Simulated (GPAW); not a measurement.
# AlCu (F-43m) in GPAW: optical spectrum with PBE

Aim: the optical spectrum of AlCu with PBE.

Everything below comes from runs of GPAW 26.7.0. Logs are shortened: lines on timing, memory, paths and dates and some standing lists are left out, and cuts for length are marked. The log counts tension as positive stress, the text compression.

## Step 1: Starting point

It takes space group F-43m (No. 216, cubic). Conventional cell: a = 4.602 Å, b = 4.602 Å, c = 4.602 Å, α = 90.00°, β = 90.00°, γ = 90.00°. Al (site symmetry -43m) has 4 Cu at 1.99 Å as nearest neighbours. Cu (site symmetry -43m) has 4 Al at 1.99 Å as nearest neighbours.

The cell was built by a generator and needn't be a form met in nature.

## Step 2: Optical spectrum, PBE

run.py reads:

```python
from ase import Atoms
from ase.dft.bandgap import bandgap
from ase.io import write
from gpaw import GPAW, PW
from gpaw.response.df import DielectricFunction

atoms = Atoms(['Al', 'Cu'],
              cell=[[0.0, 2.3010288559, 2.3010288559],
                    [2.3010288559, 0.0, 2.3010288559],
                    [2.3010288559, 2.3010288559, 0.0]],
              scaled_positions=[[0.75, 0.75, 0.75],
                                [0.0, 0.0, 0.0]],
              pbc=True)

calc = GPAW(mode=PW(500),
            xc='PBE',
            kpts={'size': (8, 8, 8), 'gamma': True},
            occupations={'name': 'fermi-dirac', 'width': 0.05},
            nbands=17,
            convergence={'density': 1e-06},
            maxiter=150,
            txt='gpaw.txt')
atoms.calc = calc
energy = atoms.get_potential_energy()
calc.write('gs.gpw')
write('result.traj', atoms)
print(f'Energy: {energy:.6f} eV')
print('Fermi level:', round(calc.get_fermi_level(), 4), 'eV')
print(f'Gap: {bandgap(calc)[0]:.4f} eV, direct: {bandgap(calc, direct=True)[0]:.4f} eV')

dense = calc.fixed_density(kpts={'size': (26, 26, 26), 'gamma': True},
                           nbands=33, convergence={'bands': 27, 'eigenstates': 1e-7},
                           update_fermi_level=True, txt='dense.txt')
dense.write('dense.gpw', mode='all')

df = DielectricFunction('dense.gpw', frequencies={'type': 'nonlinear', 'domega0': 0.05, 'omega2': 10},
                        eta=0.1, ecut=50, nbands=27, rate='eta', txt='df.txt')
for direction in ['x']:
    df.get_dielectric_function(xc='RPA', direction=direction, filename=f'df_{direction}.csv')
```

Potentials or basis: GPAW PAW data sets (gpaw-data 1.2.1), pw.

Command:

```console
$ OMP_NUM_THREADS=1 python run.py
```

gpaw.txt:

```text
__  _  _
 | _ |_)|_||  |
 |__||  | ||/\| - 26.7.0

Input parameters:
  mode=PW(ecut=500.0),
  convergence={'density': 1e-06},
  kpts=MonkhorstPack(size=(8, 8, 8), gamma=True),
  maxiter=150,
  nbands=17,
  occupations=Occupations(name='fermi-dirac', width=0.05),
  xc=XC(name='PBE')

Diagonalizing LCAO Hamiltonian
Converting LCAO to pw mode

                  Al

       Cu

Atoms  # Å, Bohr magnetons
|   | symbol |        x |        y |        z |    initial magnetic moments |
|---|--------|----------|----------|----------|-----------------------------|
| 0 |     Al | 3.451543 | 3.451543 | 3.451543 | ( 0.0000,  0.0000,  0.0000) |
| 1 |     Cu | 0.000000 | 0.000000 | 0.000000 | ( 0.0000,  0.0000,  0.0000) |

Unit cell  # Å
| periodic |        x |        y |        z |  lengths |    angles |
|----------|----------|----------|----------|----------|-----------|
|      yes | 0.000000 | 2.301029 | 2.301029 | 3.254146 | 60.000000 |
|      yes | 2.301029 | 0.000000 | 2.301029 | 3.254146 | 60.000000 |
|      yes | 2.301029 | 2.301029 | 0.000000 | 3.254146 | 60.000000 |

Number of symmetries: 24
Symmetry operations  # r_c * U_cc + t_c -> r_c
|    | kind |            matrix            |
|----|------|------------------------------|
|  0 |  E   |  1, 0, 0,  0, 1, 0,  0, 0, 1 |
|  1 |  σ   |  1, 0, 0,  0, 0, 1,  0, 1, 0 |
|  2 |  σ   |  1, 0,-1,  0, 1,-1,  0, 0,-1 |
|  3 |  C3  |  1, 0,-1,  0, 0,-1,  0, 1,-1 |
|  4 |  C3  |  1,-1, 0,  0,-1, 1,  0,-1, 0 |
|  5 |  σ   |  1,-1, 0,  0,-1, 0,  0,-1, 1 |
|  6 |  σ   |  0, 1, 0,  1, 0, 0,  0, 0, 1 |
|  7 |  C3  |  0, 1, 0,  0, 0, 1,  1, 0, 0 |
|  8 |  C2  |  0, 1,-1,  1, 0,-1,  0, 0,-1 |
|  9 |  S4  |  0, 1,-1,  0, 0,-1,  1, 0,-1 |
| 10 |  C3  |  0, 0, 1,  1, 0, 0,  0, 1, 0 |
| 11 |  σ   |  0, 0, 1,  0, 1, 0,  1, 0, 0 |
| 12 |  S4  |  0, 0,-1,  1, 0,-1,  0, 1,-1 |
| 13 |  C3  |  0, 0,-1,  0, 1,-1,  1, 0,-1 |
| 14 |  S4  |  0,-1, 1,  1,-1, 0,  0,-1, 0 |
| 15 |  C2  |  0,-1, 1,  0,-1, 0,  1,-1, 0 |
| 16 |  C3  |  0,-1, 0,  1,-1, 0,  0,-1, 1 |
| 17 |  S4  |  0,-1, 0,  0,-1, 1,  1,-1, 0 |
| 18 |  S4  | -1, 1, 0, -1, 0, 1, -1, 0, 0 |
| 19 |  C3  | -1, 1, 0, -1, 0, 0, -1, 0, 1 |
| 20 |  C3  | -1, 0, 1, -1, 1, 0, -1, 0, 0 |
| 21 |  S4  | -1, 0, 1, -1, 0, 0, -1, 1, 0 |
| 22 |  σ   | -1, 0, 0, -1, 1, 0, -1, 0, 1 |
| 23 |  C2  | -1, 0, 0, -1, 0, 1, -1, 1, 0 |

BZ-sampling:
  Number of BZ points: 512
  Number of IBZ points: 29

  Monkhorst-Pack size: [8, 8, 8]
  Monkhorst-Pack shift: [0.0625, 0.0625, 0.0625]

K-points  # in reciprocal-cell coordinates
|     |                                coordinates |     weight |
|-----|--------------------------------------------|------------|
|   0 | (  0.00000000,   0.00000000,   0.00000000) | 0.00195312 |
|   1 | (  0.12500000,   0.12500000,   0.00000000) | 0.01171875 |
|   2 | (  0.12500000,   0.12500000,   0.12500000) | 0.01562500 |
|   3 | (  0.25000000,   0.12500000,   0.12500000) | 0.02343750 |
|   4 | (  0.25000000,   0.25000000,   0.00000000) | 0.01171875 |
|   5 | (  0.25000000,   0.25000000,   0.12500000) | 0.04687500 |
|   6 | (  0.25000000,   0.25000000,   0.25000000) | 0.01562500 |
|   7 | (  0.37500000,   0.25000000,  -0.37500000) | 0.04687500 |
|   8 | (  0.37500000,   0.25000000,   0.12500000) | 0.04687500 |
|   9 | (  0.37500000,   0.25000000,   0.25000000) | 0.04687500 |
| ... |                                            |            |
|  28 | (  0.50000000,   0.50000000,   0.50000000) | 0.00781250 |

Plane wave coefficients: 636
Cutoff: 500.0 eV

Spin-components: 1 (collinear spins)
Bands:           17
Projectors:      11
Spin-degeneracy: 2
Datatype:        complex128

Parallelization:
  kpt:    1
  domain: 1
  band:   1

Density:
  Valence electrons: 14.0
  Components: 1
  Grid points: [18 18 18]
  Charge: 0.0  # |e|

Potential:
  Grid points: [18 18 18]

species:
  Al:
    name:    Aluminium
    Z:       13.0
    valence: 3
    core:    10
    charge:  0.0  # [|e|]
    compensation charges:
      type: gauss
      rc: 0.34  # [Å]
      lmax: 2
    cutoffs:
      filter: 1.91  # [Å]
      core: 2.36  # [Å]
    projectors
    | kind |    occ | energy [eV] | rcut [Å] |
    |------|--------|-------------|----------|
    |   3s |  2.000 |      -7.753 |    1.085 |
    |   3p |  1.000 |      -2.712 |    1.085 |
    |    s |        |      19.459 |    1.085 |
    |    p |        |      24.499 |    1.085 |
    |    d |        |       0.000 |    1.085 |

    Using partial waves for Al as LCAO basis

  Cu:
    name:    Copper
    Z:       29.0
    valence: 11
    core:    18
    charge:  0.0  # [|e|]
    compensation charges:
      type: gauss
      rc: 0.33  # [Å]
      lmax: 2
    cutoffs:
      filter: 2.06  # [Å]
      core: 2.43  # [Å]
    projectors
    | kind |    occ | energy [eV] | rcut [Å] |
    |------|--------|-------------|----------|
    |   4s |  1.000 |      -4.609 |    1.164 |
    |   4p |  0.000 |      -0.698 |    1.164 |
    |   3d | 10.000 |      -5.039 |    1.058 |
    |    s |        |      22.603 |    1.164 |
    |    p |        |      26.513 |    1.164 |
    |    d |        |      22.172 |    1.058 |

    Using partial waves for Cu as LCAO basis

Reference energy: -51624.875106  # eV

eigensolver:
  PPCG
  Converge bands: occupied
  niter=2

density mixing:
  MSR1-Mixer
  Pratt-step length: 0.05
  Maximum mixing coefficient: 0.75
  Old densities: 10
  SVD Regularization: 0.005
  Good broyden scale: 1.0
  Trust region scale: 1.0
  Backstep threshold: 4.0
  History deletion threshold: 6.0
  Fourier metric: weight=20.0, sigma=0.015

occupation numbers:
  Fermi-Dirac:
    width: 0.0500  # eV

poisson solver:
  ecut: 4000.0  # eV

xc functional:
  name: PBE with 2 nearest neighbor stencil

convergence criteria:
- Maximum integral of absolute [dens]ity change: 1e-06 electrons / valence electron
- Maximum [total energy] change in last 3 cyles: 0.0005 eV / valence electron
- Maximum integral of absolute [eigenst]ate change: 4e-08 eV^2 / valence electron
maximum number of iterations: 150

SCF iterations
|iter     | |      energy | eigst |  dens |
|---------|-|-------------|-------|-------|
|iter:   1| |   -4.569850 | +0.37 |       |
|iter:   2| |   -3.779399 | -2.08 | -0.84 |
|iter:   3| |   -2.927798 | -1.64 | -0.98 |
|iter:   4| |   -2.876906 | -2.92 | -1.47 |
|iter:   5| |   -2.853083 | -2.28 | -1.69 |
|iter:   6| |   -2.853394 | -4.60 | -2.75 |
|iter:   7| |   -2.853418c| -4.84 | -3.02 |
|iter:   8| |   -2.853415c| -6.94 | -3.63 |
|iter:   9| |   -2.853415c| -7.17 | -3.90 |
|iter:  10| |   -2.853415c| -7.55c| -4.63 |
|iter:  11| |   -2.853415c| -7.67c| -4.96 |
|iter:  12| |   -2.853415c| -8.96c| -5.86 |
|iter:  13| |   -2.853415c| -9.79c| -6.78c|

Converged in 13 steps
Energy contributions relative to reference atoms: (reference = -51624.875106)

Energy contributions:
  Kinetic:          40.066962
  Coulomb:         -30.179743
  Zero:              0.086967
  External:          0.000000
  Xc:              -12.820743
  Entropy:          -0.013717
  Spinorbit:         0.000000
  ----------------------------
  Free energy:      -2.860274
  Extrapolated:     -2.853415

dipole moment: (-7.254048, -7.254048, -7.254048)  # |e|*Ang

Fermi level: 9.320
Eigenvalues  # (at kpt = [0.000, 0.000, 0.000])
| band index |      eig [eV] | occ [0-2] |
|------------|---------------|-----------|
|          0 |        -2.218 |     2.000 |
|          1 |         3.420 |     2.000 |
|          2 |         3.420 |     2.000 |
|          3 |         3.420 |     2.000 |
|          4 |         3.987 |     2.000 |
|          5 |         3.987 |     2.000 |
|          6 |        16.673 |     0.000 |
|          7 |        16.673 |     0.000 |
|          8 |        16.673 |     0.000 |
|          9 |        19.002 |     0.000 |
|         10 |        19.002 |     0.000 |
|         11 |        19.002 |     0.000 |
|         12 |        23.592 |     0.000 |
|         13 |        24.209 |     0.000 |
|        ... |               |           |
|         16 |        26.217 |     0.000 |

No gap
No difference between direct/indirect transitions
# Writing to gs.gpw (mode='')
```

It took 4.5 min on 1 thread of Arm Neoverse V1, shared host; peak memory 0.54 GiB.

What came out:

```yaml
Free_energy: -2.8603 eV
Band_gap_on_the_k_mesh: none (metal or under the smearing width)
```

Dielectric function (mean over the directions given):
```
energy (eV)  real part  imaginary part
       1.04     -99.77           67.96
       1.89     -49.19           19.56
       2.91     -22.31            5.50
       3.76     -12.38            2.58
       4.79      -6.47            1.24
       5.68      -3.75            1.90
       6.63      -3.04            2.18
       7.63      -2.44            1.61
       8.52      -1.93            1.15
       9.56      -1.51            0.92
      10.46      -0.96            0.69
      11.41      -0.62            0.48
      12.30      -0.16            0.58
      13.36      -0.09            0.67
      14.35      -0.17            0.71
      15.26      -0.01            0.43
      16.36       0.10            0.49
      17.36       0.26            0.45
      18.58       0.28            0.39
      19.87       0.35            0.38
```

Caveat: the intraband term hangs on this k mesh; the long-wavelength limit can be off by several per cent where d states take part; independent-particle spectra lack excitons.
